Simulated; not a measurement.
Computed with DFT PBE, scalar-relativistic, plane waves, PAW. Several structures of Zr2Al3N were relaxed, and the powder pattern of one of them was computed from 10° to 70° in 2θ (λ = 1.5406 Å; lines under 1 % are left out).

Cu Kα1 powder pattern (kinematic, no thermal factors).
```json
{"2θ (°)": "13.03", "relative intensity": "32"}
{"2θ (°)": "19.42", "relative intensity": "100"}
{"2θ (°)": "26.23", "relative intensity": "3"}
{"2θ (°)": "32.84", "relative intensity": "61"}
{"2θ (°)": "33.97", "relative intensity": "24"}
{"2θ (°)": "39.42", "relative intensity": "42"}
{"2θ (°)": "41.69", "relative intensity": "10"}
{"2θ (°)": "43.41", "relative intensity": "28"}
{"2θ (°)": "44.65", "relative intensity": "15"}
{"2θ (°)": "47.97", "relative intensity": "4"}
{"2θ (°)": "53.00", "relative intensity": "13"}
{"2θ (°)": "53.29", "relative intensity": "9"}
{"2θ (°)": "53.97", "relative intensity": "4"}
{"2θ (°)": "57.91", "relative intensity": "5"}
{"2θ (°)": "60.07", "relative intensity": "22"}
{"2θ (°)": "60.78", "relative intensity": "4"}
{"2θ (°)": "65.32", "relative intensity": "3"}
{"2θ (°)": "67.35", "relative intensity": "8"}
{"2θ (°)": "68.27", "relative intensity": "8"}
{"2θ (°)": "68.86", "relative intensity": "10"}
{"2θ (°)": "69.11", "relative intensity": "2"}
```

Question: Which structure gives it?
A.

```
Zr Al N
1.0
     2.63815   -6.95192    0.00000
     2.63815    6.95192    0.00000
     0.00000    0.00000    2.82344
Zr Al N
2 3 1
Direct
  0.70205 0.29796 0.50000
  0.29796 0.70205 0.50000
  0.50000 0.50000 0.00000
  0.90446 0.09553 0.50000
  0.09553 0.90446 0.50000
  0.00000 0.00000 0.00000
```

B.

```
Zr Al N
1.0
     4.56919    0.00000    0.00000
    -2.28459    3.95703    0.00000
     0.00000    0.00000    5.81330
Zr Al N
2 3 1
Direct
  0.33333 0.66667 0.64603
  0.66667 0.33333 0.64603
  0.33333 0.66667 0.16126
  0.66667 0.33333 0.16126
  0.00000 0.00000 0.97440
  0.00000 0.00000 0.65301
```

C.

```
Zr Al N
1.0
     5.27439    0.00000    0.00000
    -2.63720    4.56776    0.00000
     0.00000    0.00000    6.79021
Zr Al N
2 3 1
Direct
  0.00000 0.00000 0.78054
  0.00000 0.00000 0.21946
  0.50000 0.00000 0.00000
  0.00000 0.50000 0.00000
  0.50000 0.50000 0.00000
  0.00000 0.00000 0.50000
```

D.

```
Zr Al N
1.0
     2.81705    0.00000    0.00000
     0.00000    2.81705    0.00000
     0.00000    0.00000   12.85029
Zr Al N
2 3 1
Cartesian
  1.4085 0.0000 2.6012
  0.0000 1.4085 10.2490
  0.0000 0.0000 5.1782
  0.0000 0.0000 7.6721
  1.4085 1.4085 0.0000
  1.4085 1.4085 6.4251
```

Answer: C. Its strongest line, at 2θ = 19.42°, has d = λ/(2 sin θ) = 4.568 Å and is the (1 0 0) reflection of the conventional P6/mmm cell with a = 5.274 Å, c = 6.790 Å. The others have their strongest lines at 36.5° (A); 39.4° (B); 32.5° (D).

The cells needn't be stable.
